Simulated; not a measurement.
An ordered 4-atom cell of Cd2TeO on the rocksalt lattice (R-3m), relaxed with r2SCAN: 3 runs, each a construction of maximally localised Wannier functions. Space group R-3m (No. 166), trigonal; conventional cell a = 3.778 Å, c = 19.256 Å, 19.84 Å³ an atom. O is surrounded by 6 Cd at 2.48 Å; Te is surrounded by 6 Cd at 2.98 Å; Cd is surrounded by 3 O at 2.48 Å and 3 Te at 2.98 Å. The structure was generated, not taken from experiment, and needn't be the ground state; spin polarisation is off.

```
CELL_PARAMETERS angstrom
1.88910 1.09068 6.41856
-1.88910 1.09068 6.41856
0.00000 -2.18135 6.41856
ATOMIC_POSITIONS crystal
O 0.00000 0.00000 0.00000
Te 0.50000 0.50000 0.50000
Cd 0.27220 0.27220 0.27220
Cd 0.72780 0.72780 0.72780
```

Windows count from the Fermi level (the cell has no gap); a dash means that no such window was set (without an outer window there is no disentanglement). Rows marked drawn have settings drawn at random (some not listed).

| functional | SCF mesh | trial orbitals | functions | mesh | window (eV) | frozen (eV) | settings | Ω total (Å²) | Ω invariant (Å²) | largest spread (Å²) | least projectability | interpolation miss of the model's filled bands (eV, to the nearest computed level) |
| --- | --- | --- | --- | --- | --- | --- | --- | --- | --- | --- | --- | --- |
| PBE | 6×6×6 | Cd d | 10 | 6×6×6 | – | – | chosen | 9.67 | 9.51 | 1.31 | 0.72 | 0.009 |
| r2SCAN | 6×6×6 | Cd d | 10 | 6×6×6 | – | – | chosen | 9.57 | 9.41 | 1.33 | 0.69 | 0.010 |
| PBE | 6×6×6 | Cd d (loose tolerance) | 10 | 6×6×6 | – | – | drawn | 9.67 | 9.51 | 1.31 | 0.72 | 0.009 |

A dash in the last column means that the miss wasn't evaluated.

The runs are scalar-relativistic, without spin-orbit coupling.

Time and hardware: 3 timed runs behind this (inputs of 4 atoms) took 4.2 to 7.8 s of wall time each, on 4 threads of Arm Neoverse V2. Launch command: `dft run input.yaml --threads 4 --pin off --max-ram 3686MiB --backend cpu --events-out ev --progress --plain --runs-dir out`. The hosts were shared with other jobs. The program was a development build.
